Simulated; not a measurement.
Trial structure of AlB2Sb3, not yet relaxed:

```
Al B Sb
1.0
    -1.92651    1.92651    8.17350
     1.92651   -1.92651    8.17350
     1.92651    1.92651   -8.17350
Al B Sb
1 2 3
Direct
  0.25000 0.75000 0.50000
  0.58333 0.08333 0.50000
  0.91667 0.41667 0.50000
  0.00000 0.00000 0.00000
  0.66667 0.66667 0.00000
  0.33333 0.33333 0.00000
```

All numbers below come from DFT PBE, scalar-relativistic, plane waves, PAW. Cutoff 420 eV; k points 6×6×6 on the computed 6-atom cell (Γ-centred); Gaussian smearing, width 0.10 eV; no spin polarisation.

The zero of energy is the elements' standard structures at the same level; no fitted shifts are applied.

Task: What does a single point on this coarse mesh give?

Result: The pressure is 10.9 GPa (the mean over three directions, positive in compression), the largest force is 4.33 eV/Å, and the energy is +0.59 eV/atom against the elements. The shortest distance is 2.36 Å.

Task: How much does it gain on relaxing, and where does it end?

Result: Relaxing gains about 0.26 eV/atom in 10 ionic steps and ends at +0.333 eV/atom on the finer mesh. The symmetry stays I-4m2 (No. 119). The volume per atom grows by 8.5 %, from 20.2 to 21.9 Å³. The shortest distance goes from 2.36 Å (Al–Sb and B–Sb) to 2.34 Å (B–Sb). Conventional cell: a = 3.918 Å, c = 17.146 Å. Al is surrounded by 4 Sb at 2.61 Å; B has 4 Sb at 2.34 Å; around Sb on a site of symmetry -4m2 lie 4 B at 2.34 Å; 1 more site not described.

The last run used a 12×12×12 mesh for its 6-atom cell and Gaussian smearing of 0.01 eV. Spin–orbit coupling, which can matter for Sb, is left out. The relaxation can't lower the symmetry of the start. Symmetry constrained the relaxation, so the result can be a saddle point.

Wall times with 6 atoms in the input, where recorded: PBE single point, 6.7 s; PBE cell relaxation (2 runs), 51 s to 3.6 min each. They ran on one thread of Intel Xeon Platinum 8488C (Sapphire Rapids). Launch command: `dft run input.yaml --threads 1 --pin off --max-ram 2560MiB --backend cpu --events-out ev --progress --plain --runs-dir out`. The times give a sense of scale, and aren't a controlled comparison. The hosts were shared, and the program was a development build.
